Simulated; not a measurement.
# Cu2O: convergence with scf exx energy threshold

Input of the first run (scf exx energy threshold 0.01); the others differ in this setting and in those tied to it:

File input.yaml:

```yaml
crystal:
  lattice:
    - [2.97376988, 0.0, 0.0]
    - [0.0, 2.97376988, 0.0]
    - [0.0, 0.0, 5.29418944]
  atoms:
    - { symbol: Cu, position: [0.0, 0.0, 0.7441835] }
    - { symbol: Cu, position: [0.0, 0.0, 0.2558165] }
    - { symbol: O, position: [0.0, 0.0, 0.0] }
hamiltonian:
  xc: hse06
  pseudopotentials: { kind: paw }
kpoints:
  mp_grid: { grid: [5, 5, 3] }
scf:
  occupations: { method: fermi_dirac, width: 0.05 }
  exx: { energy_threshold: 0.01 }
output:
  forces: true
  stress: true
  eigenvalues: true
```

Potentials or basis: built-in PAW.

Command:

```bash
$ dft run input.yaml --threads 2 --pin off --max-ram 5632MiB --backend cpu --events-out ev --progress --plain --runs-dir out
```

The cell was built by a generator and needn't be a form met in nature.

Hardware: 2 threads of Intel(R) Xeon(R) Processor @ 2.50GHz (Skylake/Cascade Lake) (shared host).

```
scf exx energy threshold  energy less the tightest run, at zero smearing (meV/atom)  SCF cycles  CPU time (s)  peak memory (GiB)
                    0.01                                                       0.00          35            81               0.83
                   0.001                                                       0.00          35            82               0.84
                  0.0001                                                       0.00          35            81               0.83
                   1e-05                                                       0.00          35            80               0.84
                   1e-06                                                       0.00          36            81               0.84
                   1e-07                                                       0.00          40            88               0.84
```

Against the tightest run, the energy stays within 1 meV/atom from 0.01 on. The tightest run that finished is the yardstick and may itself not be fully converged.

Caveat, for the tightest run too: the k mesh is coarse (spacing up to 0.42 Å⁻¹), so the values aren't converged, least of all with exact exchange; the run has no spin polarisation; forces of over 1 eV/Å show positions far from the minimum, so gaps and moduli don't describe the material at rest.
